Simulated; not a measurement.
**Band table of KF**

```xyz
2
Lattice="3.1789 0.0000 0.0000 0.0000 3.1789 0.0000 0.0000 0.0000 3.1789" Properties=species:S:1:pos:R:3 pbc="T T T"
K     0.0000    0.0000    0.0000
F     1.5894    1.5894    1.5894
```

The cell comes from a relaxation on PAW files under the same functional, begun from a database entry that needn't be the ground state.

All numbers are r²SCAN results (scalar-relativistic) from the program, with a Γ-centred 9×9×9 k mesh, Fermi–Dirac smearing of 0.02 eV, no spin polarisation. Methods: LAPW: all electrons, basis error target 0.5 meV/atom.

Path points, in fractions of the reciprocal vectors: Γ (0.000, 0.000, 0.000), X (0.000, 0.500, 0.000), M (0.500, 0.500, 0.000), R (0.500, 0.500, 0.500). The distance column jumps between branches of the path. Levels in eV from the valence-band top; bands 6 to 13, counted from the lowest band of the run. The gap is 7.73 eV, the pressure -0.01 GPa.

```
# k(1/Å) point b6 b7 b8 b9 b10 b11 b12 b13
0.000 Γ -20.10 -9.97 -9.97 -9.97 -0.03 -0.03 -0.03 7.73
0.141 - -20.10 -10.01 -9.96 -9.96 -0.11 -0.04 -0.04 7.88
0.282 - -20.11 -10.13 -9.94 -9.94 -0.30 -0.06 -0.06 8.29
0.424 - -20.12 -10.29 -9.91 -9.91 -0.57 -0.09 -0.09 8.88
0.565 - -20.13 -10.47 -9.88 -9.88 -0.85 -0.12 -0.12 9.53
0.706 - -20.14 -10.62 -9.85 -9.85 -1.08 -0.15 -0.15 9.95
0.847 - -20.15 -10.72 -9.83 -9.83 -1.23 -0.17 -0.17 10.12
0.988 X -20.15 -10.76 -9.83 -9.83 -1.29 -0.18 -0.18 10.19
1.129 - -20.15 -10.77 -9.89 -9.82 -1.25 -0.20 -0.17 10.26
1.271 - -20.13 -10.79 -10.05 -9.81 -1.15 -0.27 -0.15 10.32
1.412 - -20.10 -10.81 -10.27 -9.79 -1.01 -0.37 -0.11 10.30
1.553 - -20.07 -10.84 -10.51 -9.77 -0.86 -0.46 -0.07 10.23
1.694 - -20.04 -10.87 -10.72 -9.75 -0.73 -0.55 -0.03 9.89
1.835 - -20.02 -10.90 -10.85 -9.74 -0.65 -0.60 -0.01 9.60
1.977 M -20.01 -10.90 -10.90 -9.73 -0.62 -0.62 0.00 9.50
2.176 - -20.03 -10.86 -10.83 -9.74 -0.66 -0.60 -0.02 9.69
2.376 - -20.06 -10.74 -10.66 -9.77 -0.74 -0.53 -0.06 10.02
2.576 - -20.09 -10.56 -10.43 -9.81 -0.76 -0.43 -0.09 9.95
2.775 - -20.11 -10.35 -10.22 -9.87 -0.65 -0.30 -0.09 9.53
2.975 - -20.11 -10.16 -10.07 -9.92 -0.41 -0.17 -0.07 8.76
3.175 - -20.10 -10.02 -9.99 -9.95 -0.15 -0.07 -0.04 8.02
3.374 Γ -20.10 -9.97 -9.97 -9.97 -0.03 -0.03 -0.03 7.73
3.619 - -20.10 -10.01 -10.01 -9.97 -0.18 -0.08 -0.08 8.16
3.863 - -20.11 -10.13 -10.13 -10.04 -0.43 -0.21 -0.21 9.21
4.108 - -20.09 -10.28 -10.28 -10.21 -0.52 -0.40 -0.40 10.43
4.352 - -20.04 -10.43 -10.43 -10.43 -0.64 -0.64 -0.53 11.10
4.597 - -19.98 -10.59 -10.55 -10.55 -0.89 -0.89 -0.70 11.18
4.841 - -19.94 -10.65 -10.63 -10.63 -1.08 -1.08 -1.00 11.44
5.086 R -19.92 -10.65 -10.65 -10.65 -1.15 -1.15 -1.15 11.63
5.286 - -19.93 -10.68 -10.63 -10.61 -1.11 -1.10 -1.05 11.48
5.485 - -19.96 -10.73 -10.56 -10.51 -0.98 -0.98 -0.78 11.15
5.685 - -20.00 -10.79 -10.43 -10.35 -0.89 -0.79 -0.47 10.91
5.885 - -20.05 -10.81 -10.25 -10.16 -0.92 -0.57 -0.25 10.96
6.084 - -20.10 -10.80 -10.05 -9.99 -1.05 -0.37 -0.16 10.85
6.284 - -20.14 -10.77 -9.89 -9.87 -1.21 -0.23 -0.17 10.36
6.484 X -20.15 -10.76 -9.83 -9.83 -1.29 -0.18 -0.18 10.19
7.881 R -19.92 -10.65 -10.65 -10.65 -1.15 -1.15 -1.15 11.63
8.022 - -19.93 -10.66 -10.66 -10.61 -1.12 -1.12 -1.10 11.52
8.164 - -19.94 -10.70 -10.70 -10.49 -1.05 -1.05 -0.96 11.23
8.305 - -19.96 -10.75 -10.75 -10.31 -0.94 -0.94 -0.74 10.81
8.446 - -19.98 -10.81 -10.81 -10.11 -0.82 -0.82 -0.49 10.34
8.587 - -20.00 -10.86 -10.86 -9.92 -0.72 -0.72 -0.24 9.91
8.728 - -20.01 -10.89 -10.89 -9.78 -0.64 -0.64 -0.07 9.61
8.869 M -20.01 -10.90 -10.90 -9.73 -0.62 -0.62 0.00 9.50
```

Cost: the run behind this (2 atoms in its input) took 8.9 s of wall time on one thread of Arm Neoverse V2, with a peak memory of 0.31 GiB. Command: `dft run input.yaml --threads 1 --pin off --max-ram 2048MiB --backend cpu --events-out ev --progress --plain --runs-dir out`. The host was shared, and the program was a development build.
